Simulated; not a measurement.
A trial cell of In3Ga2N5, before relaxation:

```
In Ga N
1.0
    -1.80034    2.54606    9.00168
     1.80034   -2.54606    9.00168
     1.80034    2.54606   -9.00168
In Ga N
3 2 5
Cartesian
  1.8003 0.0000 5.4010
  0.0000 2.5461 0.0000
  0.0000 2.5461 3.6007
  0.0000 2.5461 7.2013
  1.8003 0.0000 1.8003
  0.0000 0.0000 3.6007
  0.0000 0.0000 7.2013
  0.0000 0.0000 10.8020
  0.0000 0.0000 14.4027
  0.0000 0.0000 0.0000
```

The calculation used DFT PBE, scalar-relativistic, plane waves, PAW. Cutoff 420 eV, Gaussian smearing, Γ-centred meshes. Cell and atoms relax first on a coarse mesh and then on a finer one. In between, the cell is made exact in the group found at 0.06 Å. In metals the finer mesh still leaves noise of several meV/atom or more. The steps can't lower the symmetry of their start. No spin polarisation in the relaxation; trial moments died out in a coarse test.

A guess keeps its type if space group and coordination stay and the shape of the cell changes little (axis ratios within about 15 %, angles within 6°); the volume may change.

Problem. Will the relaxed cell still be of the starting type?

Solution. It keeps its type. The symmetry stays Immm (No. 71). The volume per atom shrinks by 28.4 %, from 16.5 to 11.8 Å³. The shortest distance goes from 2.55 Å (Ga–N and In–N) to 2.17 Å (Ga–N). Counting neighbours within 15 % of an atom's shortest distance, the start has Ga 6, In 6, N 6 and the end Ga 6, In 6, N 6.

The last run used a 14×14×14 mesh for its 10-atom cell and Gaussian smearing of 0.10 eV. A structure relaxed within its symmetry needn't be a true minimum.

Wall times with 10 atoms in the input, where recorded: PBE single point (3 runs), 7 to 29 s each; PBE cell relaxation (2 runs), 58 s to 3.1 min each. They ran on 4 threads of Intel Xeon Platinum 8259CL (Skylake/Cascade Lake). Launch command: `dft run input.yaml --threads 4 --pin off --max-ram 8192MiB --backend cpu --events-out ev --progress --plain --runs-dir out`. Each time covers all that its run computed. The hosts were shared, and the program was a development build.
